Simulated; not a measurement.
**How long does this run take?**

```yaml
crystal:
  lattice:
    - [8.26, 0.0, 0.0]
    - [0.0, 3.97, 0.0]
    - [0.0, 0.0, 9.79]
  atoms:
    - { symbol: Sb, position: [0.1212710409, 0.25, 0.8667762405] }
    - { symbol: Sb, position: [0.8787289591, 0.75, 0.1332237595] }
    - { symbol: Sb, position: [0.6212710409, 0.25, 0.6332237595] }
    - { symbol: Sb, position: [0.3787289591, 0.75, 0.3667762405] }
    - { symbol: S, position: [0.8357689381, 0.25, 0.9535372334] }
    - { symbol: S, position: [0.1642310619, 0.75, 0.0464627666] }
    - { symbol: S, position: [0.3357689381, 0.25, 0.5464627666] }
    - { symbol: S, position: [0.6642310619, 0.75, 0.4535372334] }
    - { symbol: Br, position: [0.515192553, 0.25, 0.1772756465] }
    - { symbol: Br, position: [0.484807447, 0.75, 0.8227243535] }
    - { symbol: Br, position: [0.015192553, 0.25, 0.3227243535] }
    - { symbol: Br, position: [0.984807447, 0.75, 0.6772756465] }
kpoints:
  mp_grid: { grid: [4, 7, 3] }
scf:
  occupations: { method: fermi_dirac, width: 0.02 }
hamiltonian:
  xc: r2scan
  pseudopotentials: { kind: paw }
output:
  forces: true
  stress: true
  populations: true
  efg:
    quadrupole_moments_barn: { Sb: -0.543, S: -0.0694, Br: 0.2579 }
    contact_densities: true
```

```sh
dft run input.yaml --threads 1 --pin off --max-ram 2560MiB --backend cpu --events-out ev --progress --plain --runs-dir out
```

It runs on 1 thread of Arm Neoverse V1 (aarch64; 8 cores open to the job, memory cap 2.5 GiB, no GPU), a shared host with a load of 0.6 a core.

**Question.** How much time and memory should be set aside?

**Answer.** About 88 s of wall time (88 s of CPU time) and 1.3 GiB. The run holds 112 valence electrons in 68 bands, about 8167 plane waves a k-point and 24 irreducible k-points, and took 7 SCF iterations. Times on a shared host vary by tens of per cent.
